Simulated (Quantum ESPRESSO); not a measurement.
# LiF (Griceite): modes at Γ and the response to a field, part 2 of 4

Aim: the zone-centre modes of LiF (Griceite).

Quantum ESPRESSO 7.5; DFT LDA, scalar-relativistic, plane waves, PseudoDojo norm-conserving pseudopotentials.

So far. Step 2 (A first look): A gap of 8.9 eV opens on this mesh, so the crystal is taken as an insulator; the start stands at -6.7 GPa. Step 4 (Self-consistent run for the response): The cell stands at -0.01 GPa, close enough for phonons.

**5. Linear response at Γ**

At q = 0 one unit cell holds all displacements; symmetry groups them into irreducible representations that are solved one by one. The response to a field gives ε∞ and the Born charges, which polar modes need.

Contents of ph.in:

```
phonons
&inputph
   prefix = 'x'
   outdir = './tmp'
   fildyn = 'g.dyn'
   tr2_ph = 1.0d-18
   epsil = .true.
/
0.000000000000 0.000000000000 0.000000000000
```

On the command line:

```bash
OMP_NUM_THREADS=1 mpirun -n 4 ph.x -nk 4 -in ph.in > ph.out
```

Output:

```text
[banners, grids, parts of the stress and lines that vanish by symmetry left out]
[banner, memory and clock lines left out]
Program PHONON v.7.5

     ./tmp/x.save/

     IMPORTANT: XC functional enforced from input :
     Exchange-correlation= PW
                           (   1   4   0   0   0   0   0)
     Any further DFT definition will be discarded
     Please, verify this is what you really want

     G-vector sticks info

     Reading collected, re-writing distributed wavefunctions in ./tmp/

     Number and degeneracy of irreps per q-point
       N         xq(1)         xq(2)         xq(3)   N irreps
       1   0.000000000   0.000000000   0.000000000       2
        3   3

     Calculation of q =    0.0000000   0.0000000   0.0000000

     phonons

     bravais-lattice index     =            0
     lattice parameter (alat)  =       5.2179  a.u.
     unit-cell volume          =     100.4550 (a.u.)^3
     number of atoms/cell      =            2
     number of atomic types    =            2
     kinetic-energy cut-off    =      92.0000  Ry
     charge density cut-off    =     368.0000  Ry
     convergence threshold     =      1.0E-18
     beta                      =       0.7000
     number of iterations used =            4
     Exchange-correlation= PW
                           (   1   4   0   0   0   0   0)

     celldm(1)=    5.21790  celldm(2)=    0.00000  celldm(3)=    0.00000
     celldm(4)=    0.00000  celldm(5)=    0.00000  celldm(6)=    0.00000

     crystal axes: (cart. coord. in units of alat)
               a(1) = ( -0.7071  0.0000  0.7071 )
               a(2) = (  0.0000  0.7071  0.7071 )
               a(3) = ( -0.7071  0.7071  0.0000 )

     reciprocal axes: (cart. coord. in units 2 pi/alat)
               b(1) = ( -0.7071 -0.7071  0.7071 )
               b(2) = (  0.7071  0.7071  0.7071 )
               b(3) = ( -0.7071  0.7071 -0.7071 )

     Atoms inside the unit cell:

     Cartesian axes

     site n.  atom      mass           positions (alat units)
        1  Li      6.9400   tau(    1) = (    0.00000    0.00000    0.00000  )
        2  F      18.9984   tau(    2) = (   -0.70711    0.70711    0.70711  )

     Computing dynamical matrix for
                    q = (   0.0000000   0.0000000   0.0000000 )

     49 Sym.Ops. (with q -> -q+G )

     G cutoff =  253.7927  (  12039 G-vectors)     FFT grid: ( 32, 32, 32)
     number of k points=    72
                       cart. coord. in units 2pi/alat
        k(    1) = (   0.0000000   0.0000000   0.0000000), wk =   0.0011574
        k(    2) = (  -0.0589256   0.0589256  -0.0589256), wk =   0.0092593
        k(    3) = (  -0.1178511   0.1178511  -0.1178511), wk =   0.0092593
        [... further k-points left out ...]

     PseudoPot. # 1 for Li read from file:
     ./pseudo/Li.upf
     Pseudo is Norm-conserving, Zval =  3.0
     Using radial grid of 1944 points,  4 beta functions with:
                l(1) =   0
                l(2) =   0
                l(3) =   1
                l(4) =   1

     PseudoPot. # 2 for F  read from file:
     ./pseudo/F.upf
     Pseudo is Norm-conserving + core correction, Zval =  7.0
     Using radial grid of  824 points,  5 beta functions with:
                l(1) =   0
                l(2) =   0
                l(3) =   1
                l(4) =   1
                l(5) =   2

     Mode symmetry, O_h (m-3m)  point group:

     Electric field:
     Dielectric constant
     Born effective charges as d Force / d E

     Atomic displacements:
     There are    2 irreducible representations

     Representation     1      3 modes -  To be done

     Representation     2      3 modes -  To be done

     Alpha used in Ewald sum =   2.8000

     Electric Fields Calculation

      iter #   1   av.it.:   5.7
      thresh= 1.000E-02 alpha_mix =  0.700 |ddv_scf|^2 =  1.214E-08

      iter #   2   av.it.:  10.2
      thresh= 1.102E-05 alpha_mix =  0.700 |ddv_scf|^2 =  1.804E-10

      iter #   3   av.it.:  10.1
      thresh= 1.343E-06 alpha_mix =  0.700 |ddv_scf|^2 =  9.054E-12

      iter #   4   av.it.:  10.1
      thresh= 3.009E-07 alpha_mix =  0.700 |ddv_scf|^2 =  1.170E-13

      iter #   5   av.it.:  10.2
      thresh= 3.421E-08 alpha_mix =  0.700 |ddv_scf|^2 =  1.394E-16

      iter #   6   av.it.:  10.3
      thresh= 1.181E-09 alpha_mix =  0.700 |ddv_scf|^2 =  1.141E-19

     End of electric fields calculation

          Dielectric constant in cartesian axis

          (       2.113800293      -0.000000000      -0.000000000 )
          (      -0.000000000       2.113800293       0.000000000 )
          (      -0.000000000       0.000000000       2.113800293 )

          Effective charges (d Force / dE) in cartesian axis without acoustic sum rule applied (asr)

           atom    1  Li    Mean Z*:        1.04181
      Ex  (        1.04181       -0.00000        0.00000 )
      Ey  (       -0.00000        1.04181       -0.00000 )
      Ez  (        0.00000       -0.00000        1.04181 )
           atom    2  F     Mean Z*:       -1.04178
      Ex  (       -1.04178        0.00000       -0.00000 )
      Ey  (        0.00000       -1.04178       -0.00000 )
      Ez  (       -0.00000       -0.00000       -1.04178 )

          Effective charges Sum: Mean:        0.00004
              0.00004        0.00000       -0.00000
              0.00000        0.00004       -0.00000
             -0.00000       -0.00000        0.00004

          Effective charges (d Force / dE) in cartesian axis with asr applied:
           atom    1  Li    Mean Z*:        1.04179
      E*x (        1.04179       -0.00000        0.00000 )
      E*y (       -0.00000        1.04179       -0.00000 )
      E*z (        0.00000        0.00000        1.04179 )
           atom    2  F     Mean Z*:       -1.04179
      E*x (       -1.04179        0.00000       -0.00000 )
      E*y (        0.00000       -1.04179        0.00000 )
      E*z (       -0.00000       -0.00000       -1.04179 )

     Representation #   1 modes #   1   2   3

     Self-consistent Calculation

      iter #   1   av.it.:   7.0
      thresh= 1.000E-02 alpha_mix =  0.700 |ddv_scf|^2 =  2.707E-06

      iter #   2   av.it.:  10.6
      thresh= 1.645E-04 alpha_mix =  0.700 |ddv_scf|^2 =  2.540E-09

      iter #   3   av.it.:  10.8
      thresh= 5.040E-06 alpha_mix =  0.700 |ddv_scf|^2 =  1.800E-10

      iter #   4   av.it.:  11.0
      thresh= 1.342E-06 alpha_mix =  0.700 |ddv_scf|^2 =  1.210E-12

      iter #   5   av.it.:  10.6
      thresh= 1.100E-07 alpha_mix =  0.700 |ddv_scf|^2 =  3.261E-15

      iter #   6   av.it.:  10.6
      thresh= 5.711E-09 alpha_mix =  0.700 |ddv_scf|^2 =  1.159E-17

      iter #   7   av.it.:  10.4
      thresh= 3.404E-10 alpha_mix =  0.700 |ddv_scf|^2 =  3.885E-19

     End of self-consistent calculation

     Convergence has been achieved

     Representation #   2 modes #   4   5   6

     Self-consistent Calculation

      iter #   1   av.it.:   5.0
      thresh= 1.000E-02 alpha_mix =  0.700 |ddv_scf|^2 =  2.769E-07

      iter #   2   av.it.:   9.8
      thresh= 5.262E-05 alpha_mix =  0.700 |ddv_scf|^2 =  9.463E-09

      iter #   3   av.it.:  10.2
      thresh= 9.728E-06 alpha_mix =  0.700 |ddv_scf|^2 =  1.237E-11

      iter #   4   av.it.:  10.5
      thresh= 3.517E-07 alpha_mix =  0.700 |ddv_scf|^2 =  4.215E-13

      iter #   5   av.it.:  10.5
      thresh= 6.492E-08 alpha_mix =  0.700 |ddv_scf|^2 =  2.537E-15

      iter #   6   av.it.:  10.8
      thresh= 5.037E-09 alpha_mix =  0.700 |ddv_scf|^2 =  1.604E-18

      iter #   7   av.it.:  10.5
      thresh= 1.266E-10 alpha_mix =  0.700 |ddv_scf|^2 =  1.270E-19

     End of self-consistent calculation

     Convergence has been achieved

     Number of q in the star =    1
     List of q in the star:
          1   0.000000000   0.000000000   0.000000000

          Dielectric constant in cartesian axis

          (       2.113800293      -0.000000000      -0.000000000 )
          (      -0.000000000       2.113800293       0.000000000 )
          (      -0.000000000       0.000000000       2.113800293 )

          Effective charges (d Force / dE) in cartesian axis without acoustic sum rule applied (asr)

           atom    1  Li    Mean Z*:        1.04181
      Ex  (        1.04181       -0.00000        0.00000 )
      Ey  (       -0.00000        1.04181       -0.00000 )
      Ez  (        0.00000       -0.00000        1.04181 )
           atom    2  F     Mean Z*:       -1.04178
      Ex  (       -1.04178        0.00000       -0.00000 )
      Ey  (        0.00000       -1.04178       -0.00000 )
      Ez  (       -0.00000       -0.00000       -1.04178 )

          Effective charges Sum: Mean:        0.00004
              0.00004        0.00000       -0.00000
              0.00000        0.00004       -0.00000
             -0.00000       -0.00000        0.00004

          Effective charges (d Force / dE) in cartesian axis with asr applied:
           atom    1  Li    Mean Z*:        1.04179
      E*x (        1.04179       -0.00000        0.00000 )
      E*y (       -0.00000        1.04179       -0.00000 )
      E*z (        0.00000        0.00000        1.04179 )
           atom    2  F     Mean Z*:       -1.04179
      E*x (       -1.04179        0.00000       -0.00000 )
      E*y (        0.00000       -1.04179        0.00000 )
      E*z (       -0.00000       -0.00000       -1.04179 )

     Diagonalizing the dynamical matrix

     q = (    0.000000000   0.000000000   0.000000000 )

 **************************************************************************
     freq (    1) =       0.054363 [THz] =       1.813363 [cm-1]
     freq (    2) =       0.054363 [THz] =       1.813363 [cm-1]
     freq (    3) =       0.054363 [THz] =       1.813363 [cm-1]
     freq (    4) =      10.279133 [THz] =     342.874975 [cm-1]
     freq (    5) =      10.279133 [THz] =     342.874975 [cm-1]
     freq (    6) =      10.279133 [THz] =     342.874975 [cm-1]
 **************************************************************************

     Mode symmetry, O_h (m-3m)  point group:

     freq (   1-   3) =          1.8  [cm-1]   --> T_1u G_15  G_4- I
     freq (   4-   6) =        342.9  [cm-1]   --> T_1u G_15  G_4- I
```

The job ended after 21 s (4 MPI ranks of AMD EPYC 9R14 (Zen 4), shared host; 82 s of CPU time).

This step gave:

- miss of the charge sum rule: 3.00e-5 e
- largest acoustic frequency at the zone centre before the sum rule: 1.81 cm⁻¹
- highest optical zone-centre mode (no LO-TO term): 342.9 cm⁻¹
- lowest optical zone-centre mode: 342.9 cm⁻¹
- mean high-frequency dielectric constant: 2.114
- largest Born charge in size (third of the trace): 1.042 e

Born charge (rows field, columns displacement), before the sum rule (e), principal values of the symmetric part by kind of site:

| atom | atoms with these values | low | middle | high | mean |
| --- | --- | --- | --- | --- | --- |
| Li1 | 1 | 1.04 | 1.04 | 1.04 | 1.04 |
| F2 | 1 | -1.04 | -1.04 | -1.04 | -1.04 |

In full for Li1:

```
1.04 0.00 0.00
0.00 1.04 0.00
0.00 0.00 1.04
```

High-frequency dielectric tensor:

```
2.11 0.00 0.00
0.00 2.11 0.00
0.00 0.00 2.11
```

The acoustic modes at Γ come out as far as 1.8 cm⁻¹ from zero, where they should vanish, a small numerical error; the Born charges miss their sum rule by 3.0e-5 e, which is good.

**6. Modes with the sum rule**

A rigid shift of the crystal must cost nothing, but grids and finite bases break this; the acoustic sum rule is imposed before the matrix is diagonalised again. With Born charges the intensities follow, and the static dielectric tensor.

Contents of dynmat.in:

```
&input
   fildyn = 'g.dyn'
   asr = 'simple'
   fileig = 'dynmat.eig'
   lperm = .true.
/
```

On the command line:

```bash
dynmat.x -in dynmat.in > dynmat.out
```

Output:

```text
[banner, memory and clock lines left out]
Program DYNMAT v.7.5

     Reading Dynamical Matrix from file g.dyn
     ...Force constants read
     ...epsilon and Z* read
     A direction for q was not specified:TO-LO splitting will be absent

     Polarizability (A^3 units)
     multiply by 0.729253 for Clausius-Mossotti correction
         1.319387   -0.000000   -0.000000
        -0.000000    1.319387    0.000000
        -0.000000    0.000000    1.319387

     IR activities are in (D/A)^2/amu units

# mode   [cm-1]    [THz]      IR
    1     -0.00   -0.0000    0.0000
    2     -0.00   -0.0000    0.0000
    3      0.00    0.0000    0.0000
    4    342.88   10.2791    4.9261
    5    342.88   10.2791    4.9261
    6    342.88   10.2791    4.9261

Electronic dielectric permittivity tensor (relative, adimensional)
         2.113800   -0.000000   -0.000000
        -0.000000    2.113800    0.000000
        -0.000000    0.000000    2.113800

 ... with zone-center polar mode contributions
         8.117316    0.000000    0.000000
         0.000000    8.117316    0.000000
         0.000000    0.000000    8.117316
```

The job ended after 0.62 s (1 thread).

Read from the output:

| Item | Value |
| --- | --- |
| mean static dielectric constant | 8.117 |

Unit eigenvectors of the mass-weighted matrix after the sum rule; no LO-TO term. The modes at Γ (shares of kinetic energy by element, %):

| mode | frequency (cm⁻¹) | symmetry | Li % | F % |
| --- | --- | --- | --- | --- |
| 1 | 0.0 | acoustic | 27 | 73 |
| 2 | 0.0 | acoustic | 27 | 73 |
| 3 | 0.0 | acoustic | 27 | 73 |
| 4 | 342.9 | T1u | 73 | 27 |
| 5 | 342.9 | T1u | 73 | 27 |
| 6 | 342.9 | T1u | 73 | 27 |

Displacements in mode 4 (342.9 cm⁻¹), the largest set to 1:
```
Li1  0.00  1.00  0.00
F2   0.00 -0.37  0.00
```

Degenerate modes summed, no LO-TO term. Infrared lines, with heights relative to the strongest:

| position (cm⁻¹) | lines merged | label | IR intensity, relative |
| --- | --- | --- | --- |
| 343 | 3 | T1u | 100 |

Static dielectric tensor (ions relaxed, fixed cell):

```
8.12 0.00 0.00
0.00 8.12 0.00
0.00 0.00 8.12
```

The rule moves no optical mode by more than 0.1 cm⁻¹.

**7. The LO-TO splitting (1 0 0)**

A longitudinal polar mode sets up a macroscopic field that stiffens it; the term hangs on the direction from which q goes to zero.

Contents of dynmat.in:

```
&input
   fildyn = 'g.dyn'
   asr = 'simple'
   fileig = 'dynmat.eig'
   q(1) = 1.0
   q(2) = 0.0
   q(3) = 0.0
/
```

On the command line:

```bash
dynmat.x -in dynmat.in > dynmat.out
```

Output:

```text
[banner, memory and clock lines left out]
Program DYNMAT v.7.5

     Reading Dynamical Matrix from file g.dyn
     ...Force constants read
     ...epsilon and Z* read

     Polarizability (A^3 units)
     multiply by 0.729253 for Clausius-Mossotti correction
         1.319387   -0.000000   -0.000000
        -0.000000    1.319387    0.000000
        -0.000000    0.000000    1.319387

     IR activities are in (D/A)^2/amu units

# mode   [cm-1]    [THz]      IR
    1     -0.00   -0.0000    0.0000
    2     -0.00   -0.0000    0.0000
    3      0.00    0.0000    0.0000
    4    342.88   10.2791    4.9261
    5    342.88   10.2791    4.9261
    6    671.91   20.1433    4.9261
```

It took 0.62 s on 1 thread.

Read from the output:

```yaml
highest_mode_moved_by_the_lo_to_term: 671.9 cm⁻¹
```

Zone-centre frequencies as printed; negative means imaginary. Modes:

| mode | frequency (cm⁻¹) |
| --- | --- |
| 1 | 0 |
| 2 | 0 |
| 3 | 0 |
| 4 | 342.9 |
| 5 | 342.9 |
| 6 | 671.9 |

The field moves one mode, from 343 to 672 cm⁻¹; the others stay.

**8. Self-consistent run for the response, volume × 0.94**

Bonds stiffen under compression, so frequencies follow the volume; the atoms are not relaxed anew.

Contents of scf.in:

```
&control
   calculation = 'scf'
   prefix = 'x'
   outdir = './tmp'
   pseudo_dir = './pseudo'
   tprnfor = .true.
   tstress = .true.
/
&system
   ibrav = 0
   nat = 2
   ntyp = 2
   ecutwfc = 92.0
   occupations = 'fixed'
   nbnd = 7
/
&electrons
   conv_thr = 1.0d-12
   mixing_beta = 0.7
   electron_maxstep = 100
/
ATOMIC_SPECIES
 Li      6.9400  Li.upf
 F      18.9984  F.upf
CELL_PARAMETERS angstrom
    -1.912600432    0.000000000    1.912600432
     0.000000000    1.912600432    1.912600432
    -1.912600432    1.912600432    0.000000000
ATOMIC_POSITIONS crystal
 Li     0.000000000   0.000000000   0.000000000
 F      0.500000000   0.500000000   0.500000000
K_POINTS automatic
 12 12 12 0 0 0
```

On the command line:

```bash
OMP_NUM_THREADS=1 mpirun -n 4 pw.x -nk 4 -in scf.in > scf.out
```

Output:

```text
[banners, grids, parts of the stress and lines that vanish by symmetry left out]
[banner, memory and clock lines left out]
Program PWSCF v.7.5

[...]
kinetic-energy cutoff     =      92.0000  Ry
     charge density cutoff     =     368.0000  Ry
     scf convergence threshold =      1.0E-12
[...]
Exchange-correlation= SLA  PW   NOGX NOGC
                           (   1   4   0   0   0   0   0)
[...]
48 Sym. Ops., with inversion, found
[...]
number of k points=    72
[...]
End of self-consistent calculation
[...]
highest occupied, lowest unoccupied level (ev):     1.8606   12.2691
!    total energy              =     -63.66200256 Ry
[...]
convergence has been achieved in   9 iterations
[...]
atom    1 type  1   force =     0.00000000    0.00000000    0.00000000
     atom    2 type  2   force =     0.00000000    0.00000000    0.00000000
     Total force =     0.000000     Total SCF correction =     0.000000
[...]
total   stress  (Ry/bohr**3)                   (kbar)     P=       61.40
[...]
XML data file, charge density, pseudopotentials, collected wavefunctions
```

It took 2.6 s on 4 MPI ranks.

This step gave:

```yaml
volume_per_atom: 6.996 Å³
pressure: 6.14 GPa
gap_on_the_k_mesh: 10.41 eV
```

(Part 2 of 4 ends here.)

[Host names and launcher messages were left out of these logs when they were recorded.]

[Logs are printed without paths, hosts, clocks, repeated set-up lines and the standing remarks that a program may print on its own settings, such as how far it seeks lower states.]

[Hosts, paths, dates, database ids (printed as entryN), source tags and the programs' standing remarks are cut or masked in the printed files.]
